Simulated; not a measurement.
# What DFT gives for CCl2

```yaml
crystal:
  lattice:
    - [0.00000, 3.38729, 0.00000]
    - [4.77470, -1.69365, 0.00000]
    - [-0.88060, 1.69365, -6.72580]
  atoms:
    - { symbol: Cl, position: [0.14200, 0.25700, 0.97300] }
    - { symbol: Cl, position: [0.85800, 0.74300, 0.02700] }
    - { symbol: C, position: [0.84300, 0.38200, 0.69600] }
    - { symbol: C, position: [0.15700, 0.61800, 0.30400] }
    - { symbol: Cl, position: [0.59600, 0.79900, 0.60700] }
    - { symbol: Cl, position: [0.40400, 0.20100, 0.39300] }
```

Method: PBE, no spin polarisation; PAW, plane waves to 420 eV, 6×6×6 Γ-centred mesh, gaussian occupations (width 0.0153 eV), atoms fixed.

Q: Metal or insulator?

A: It is a metal, with about 3.6 states/eV a cell as the mean within 0.25 eV of the Fermi level, mostly C p (59 %) and Cl p (38 %).

Q: Is the cell too large or too small?

A: The pressure is -2.9 GPa (compression positive), so with the atoms held at these fractions the cell would first shrink; the forces are large, so a full relaxation may end otherwise. The principal stresses -10.1, -2.9, 4.3 GPa differ, so its shape would change too.

Q: What do density and ELF say about some of the short contacts?

A: Cl–Cl at 2.53 Å: least valence density 0.36 e/Å³ and ELF 0.25 there. Cl–C at 2.65 Å: least valence density 0.21 e/Å³ and ELF 0.23 there. C–C at 3.02 Å: least valence density 0.07 e/Å³ and ELF 0.04 there. Both are smooth PAW fields, read partly inside the augmentation spheres.

Q: Which atom feels the largest force, and which way?

A: The largest is on Cl1 (and as large on other atoms): 1.19 eV/Å, components (0.46, 0.00, 1.10). It makes 121° with the line to a nearest neighbour, Cl2 at 2.53 Å.

Origin: a known structure type with other elements, at an estimated volume, so it need not be a known compound. Caveats: many states at the Fermi level without spin polarisation, so a magnetic state may lie lower; the k mesh is coarse if the cell is a metal.

Run time: the run behind this (6 atoms in its input) took 34 s of wall time on one thread (processor not recorded). The program was a development build.
